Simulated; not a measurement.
Theory: DFT PBE, scalar-relativistic, plane waves, PAW. Settings: cutoff 420 eV, Γ-centred meshes spaced at most about 0.3 Å⁻¹, and about 0.25 Å⁻¹ or finer for metals (2π included), Gaussian smearing. No spin polarisation in the final relaxations.

All energies are static (0 K, no zero-point motion).

Two forms of Zn3F were relaxed alike.

1.

```cif
data_structure
_symmetry_space_group_name_H-M 'P4/mmm'
_symmetry_Int_Tables_number 123
_cell_length_a 4.8896
_cell_length_b 4.8896
_cell_length_c 2.6379
_cell_angle_alpha 90.000
_cell_angle_beta 90.000
_cell_angle_gamma 90.000
_cell_volume 63.07
loop_
_atom_site_label
_atom_site_type_symbol
_atom_site_symmetry_multiplicity
_atom_site_Wyckoff_symbol
_atom_site_fract_x
_atom_site_fract_y
_atom_site_fract_z
_atom_site_occupancy
Zn1 Zn 1 b 0.00000 0.00000 0.50000 1
Zn2 Zn 2 e 0.00000 0.50000 0.50000 1
F1 F 1 c 0.50000 0.50000 0.00000 1
```

2.

```cif
data_structure
_symmetry_space_group_name_H-M 'P6_3/mcm'
_symmetry_Int_Tables_number 193
_cell_length_a 5.0855
_cell_length_b 5.0855
_cell_length_c 5.3452
_cell_angle_alpha 90.000
_cell_angle_beta 90.000
_cell_angle_gamma 120.000
_cell_volume 119.72
loop_
_atom_site_label
_atom_site_type_symbol
_atom_site_symmetry_multiplicity
_atom_site_Wyckoff_symbol
_atom_site_fract_x
_atom_site_fract_y
_atom_site_fract_z
_atom_site_occupancy
Zn1 Zn 6 g 0.39185 0.39185 0.25000 1
F1 F 2 b 0.00000 0.00000 0.00000 1
```

Question: Which form is favoured at zero pressure, and by what margin per atom?

Answer: Cell 2 is lower, by 180 meV/atom. Cell 1 has space group P4/mmm (No. 123), 15.8 Å³/atom and no gap on its mesh; cell 2 has space group P6_3/mcm (No. 193), 15.0 Å³/atom and no gap. Counting Zn atoms around F (those within 1.25 times the shortest such distance or 1.15 times the sum of covalent radii; the shortest distance is added where it is long for a bond), cell 1 has F 8 from 2.8 Å and cell 2 has F 6 from 2.4 Å. The denser one is the lower, and pressure would at first widen the difference. Both come from invented guesses. A third cell relaxed alike, in Cmmm, lies 48 meV/atom below the lower of the two.

In P4/mmm an odd number of electrons in the primitive cell allows no gap without spin; a larger cell or a magnetic state could open one. Cells relaxed within their symmetry can be saddle points.

Cost: 3 of the runs behind this (PBE cell relaxation; inputs of 4 to 8 atoms) needed 3.1 to 9.4 min of wall time each, on one thread of Arm Neoverse V1. Launch command: `dft run input.yaml --threads 1 --pin off --max-ram 2560MiB --backend cpu --events-out ev --progress --plain --runs-dir out`. The hosts were shared, so the times are rough. The program was a development build.
